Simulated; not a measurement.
Molecular dynamics on a 2×2×2 supercell (16 atoms) of YSb (rocksalt), relaxed with r2SCAN. Forces come from PBE: a Nosé-Hoover thermostat at fixed volume, 2200 K, steps of 1 fs. Spin polarisation is off, nuclei are classical, and the run is far too short for thermal averages.

```yaml
crystal:
  lattice:
    - [0.0, 6.209869655, 6.209869655]
    - [6.209869655, 0.0, 6.209869655]
    - [6.209869655, 6.209869655, 0.0]
  atoms:
    - { symbol: "Y", position: [0.0, 0.0, 0.0] }
    - { symbol: Sb, position: [0.25, 0.25, 0.25] }
    - { symbol: "Y", position: [0.0, 0.0, 0.5] }
    - { symbol: Sb, position: [0.25, 0.25, 0.75] }
    - { symbol: "Y", position: [0.0, 0.5, 0.0] }
    - { symbol: Sb, position: [0.25, 0.75, 0.25] }
    - { symbol: "Y", position: [0.0, 0.5, 0.5] }
    - { symbol: Sb, position: [0.25, 0.75, 0.75] }
    - { symbol: "Y", position: [0.5, 0.0, 0.0] }
    - { symbol: Sb, position: [0.75, 0.25, 0.25] }
    - { symbol: "Y", position: [0.5, 0.0, 0.5] }
    - { symbol: Sb, position: [0.75, 0.25, 0.75] }
    - { symbol: "Y", position: [0.5, 0.5, 0.0] }
    - { symbol: Sb, position: [0.75, 0.75, 0.25] }
    - { symbol: "Y", position: [0.5, 0.5, 0.5] }
    - { symbol: Sb, position: [0.75, 0.75, 0.75] }
kpoints:
  mp_grid: { grid: [2, 2, 2] }
hamiltonian:
  xc: pbe
scf:
  occupations: { method: fermi_dirac, width: 0.19 }
md:
  ensemble: nvt_nose_hoover
  temperature: 2200
  timestep: 1.0
  n_steps: 40
  initial_velocities: maxwell_boltzmann
  seed: 1615
```

Run as `dft run input.yaml --threads 4 --pin off --max-ram 3686MiB --backend cpu --events-out ev --progress --plain --runs-dir out`. It took 5.6 min on 4 threads of Arm Neoverse N1 (shared host), load about 0.7 per core; peak host memory 2 GiB.

| step | t (fs) | T (K) | free energy F from step 0 (meV/atom) | kinetic energy (meV/atom) | largest force (eV/Å) |
| --- | --- | --- | --- | --- | --- |
| 0 | 0 | 2200 | 0.0 | 266.6 | 0.00 |
| 1 | 1 | 2199 | 0.1 | 266.5 | 0.08 |
| 2 | 2 | 2195 | 0.6 | 266.0 | 0.16 |
| 3 | 3 | 2190 | 1.2 | 265.4 | 0.24 |
| 4 | 4 | 2182 | 2.2 | 264.4 | 0.32 |
| 5 | 5 | 2172 | 3.4 | 263.2 | 0.40 |
| 6 | 6 | 2159 | 4.9 | 261.7 | 0.48 |
| 7 | 7 | 2145 | 6.7 | 259.9 | 0.56 |
| 8 | 8 | 2128 | 8.8 | 257.9 | 0.64 |
| 9 | 9 | 2109 | 11.1 | 255.6 | 0.72 |
| 10 | 10 | 2088 | 13.6 | 253.0 | 0.80 |
| 11 | 11 | 2065 | 16.4 | 250.2 | 0.88 |
| 12 | 12 | 2040 | 19.5 | 247.2 | 0.96 |
| 13 | 13 | 2013 | 22.8 | 243.9 | 1.05 |
| 14 | 14 | 1984 | 26.3 | 240.4 | 1.13 |
| 15 | 15 | 1953 | 30.1 | 236.6 | 1.22 |
| 16 | 16 | 1920 | 34.0 | 232.7 | 1.30 |
| 17 | 17 | 1886 | 38.2 | 228.5 | 1.39 |
| 18 | 18 | 1850 | 42.6 | 224.2 | 1.48 |
| 19 | 19 | 1813 | 47.2 | 219.7 | 1.57 |
| 20 | 20 | 1774 | 52.0 | 215.0 | 1.66 |
| 21 | 21 | 1734 | 56.9 | 210.1 | 1.75 |
| 22 | 22 | 1692 | 62.0 | 205.1 | 1.84 |
| 23 | 23 | 1650 | 67.2 | 200.0 | 1.93 |
| 24 | 24 | 1607 | 72.5 | 194.7 | 2.02 |
| 25 | 25 | 1562 | 78.0 | 189.3 | 2.11 |
| 26 | 26 | 1518 | 83.5 | 183.9 | 2.20 |
| 27 | 27 | 1472 | 89.1 | 178.4 | 2.29 |
| 28 | 28 | 1426 | 94.8 | 172.8 | 2.38 |
| 29 | 29 | 1380 | 100.5 | 167.2 | 2.47 |
| 30 | 30 | 1334 | 106.3 | 161.7 | 2.55 |
| 31 | 31 | 1288 | 112.0 | 156.1 | 2.64 |
| 32 | 32 | 1242 | 117.7 | 150.5 | 2.72 |
| 33 | 33 | 1196 | 123.4 | 145.0 | 2.80 |
| 34 | 34 | 1152 | 129.0 | 139.5 | 2.88 |
| 35 | 35 | 1107 | 134.5 | 134.2 | 2.95 |
| 36 | 36 | 1064 | 140.0 | 128.9 | 3.02 |
| 37 | 37 | 1022 | 145.3 | 123.8 | 3.08 |
| 38 | 38 | 981 | 150.4 | 118.8 | 3.14 |
| 39 | 39 | 941 | 155.4 | 114.0 | 3.20 |
| 40 | 40 | 903 | 160.3 | 109.4 | 3.25 |

The temperature goes from 2200 K to 903 K in 40 fs. The thermostat hasn't had time to restore it. The atoms start on their lattice sites with kinetic energy alone, so much of it first passes into potential energy. By the last step the atoms have moved 0.25 Å in the root mean square, the drift of the whole cell taken out, 0.46 Å at most.

Positions (Å) and forces (eV/Å) at step 40:
```
Y    0.093  -0.175  -0.082    -0.353   1.106   0.002
Sb   3.015   3.004   3.338    -0.610   0.358  -2.192
Y    2.998   3.124   0.102     0.551   0.212  -0.103
Sb   6.447   6.141   3.034    -1.189   0.382   0.083
Y    3.196  -0.108   3.046     0.028  -0.232   1.108
Sb   6.306   3.007   6.236    -1.034   0.292  -0.159
Y    5.913   3.191   3.288     1.283  -0.428  -0.521
Sb   9.299   6.177   6.162     0.398   0.284   0.450
Y   -0.229   3.034   2.987     1.419   0.346   0.194
Sb   3.298   6.294   6.403    -0.724  -0.226  -1.421
Y    3.182   6.299   3.257    -0.126  -1.592  -0.445
Sb   6.129   9.336   6.105    -0.204   1.838   0.402
Y    2.946   3.261   6.072     0.816  -0.552   1.893
Sb   6.163   6.322   9.181     0.752  -0.425   0.504
Y    6.287   6.665   6.153     0.319  -3.233  -0.007
Sb   9.354   9.067   9.231    -1.327   1.869   0.214
```
